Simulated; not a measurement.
All numbers below come from an electronic-structure code, DFT PBE, scalar-relativistic, plane waves, PAW. Settings: cutoff 420 eV, Γ-centred meshes spaced at most about 0.3 Å⁻¹, and about 0.25 Å⁻¹ or finer for metals (2π included), Gaussian smearing. No spin polarisation.

Temperature and zero-point effects are left out.

**Question.** Order these relaxed structures of RbNa3Te2 by energy, lowest first, with the energy over the lowest of them.
A.

Space group P6/mmm (No. 191). a = 7.524 Å, b = 7.524 Å, c = 4.565 Å, α = 90.00°, β = 90.00°, γ = 120.00°
```
atom  site  symmetry       x       y       z
  Rb    1a     6/mmm  0.0000  0.0000  0.0000
  Na    3g       mmm  0.5000  0.0000  0.5000
  Te    2c      -6m2  0.6667  0.3333  0.0000
```

B.

Space group P-3m1 (No. 164). a = 5.255 Å, b = 5.255 Å, c = 8.627 Å, α = 90.00°, β = 90.00°, γ = 120.00°
| atom | site | symmetry | x | y | z |
| --- | --- | --- | --- | --- | --- |
| Rb | 1a | -3m. | 0.0000 | 0.0000 | 0.0000 |
| Na | 2d | 3m. | 0.3333 | 0.6667 | 0.3406 |
| Na | 1b | -3m. | 0.0000 | 0.0000 | 0.5000 |
| Te | 2d | 3m. | 0.3333 | 0.6667 | 0.7158 |

C.

Space group R-3m:H (No. 166). a = 5.524 Å, b = 5.524 Å, c = 25.751 Å, α = 90.00°, β = 90.00°, γ = 120.00°
```
atom  site  symmetry       x       y       z
  Rb    3b       -3m  0.6667  0.3333  0.8333
  Na    9e      .2/m  0.0000  0.5000  0.0000
  Te    6c        3m  0.3333  0.6667  0.7431
```

**Answer.** B (0 meV/atom), A (185 meV/atom), C (473 meV/atom). Counting Te atoms around Na and Rb (those within 1.25 times the shortest such distance or 1.15 times the sum of covalent radii, 1.27 where that leaves under three; the shortest distance is added where it exceeds 1.18 times the sum of covalent radii; a slash parts the counts of unlike sites): B has Rb 6, Na 4/6; A has Rb 6 from 4.3 Å, Na 4; C has Rb 6, Na 4. All come from invented guesses.

Spin–orbit coupling, which can matter for Te, is left out. Cells relaxed within their symmetry can be saddle points. Some candidate types were left out of the draw beforehand, so a known form may be missing.
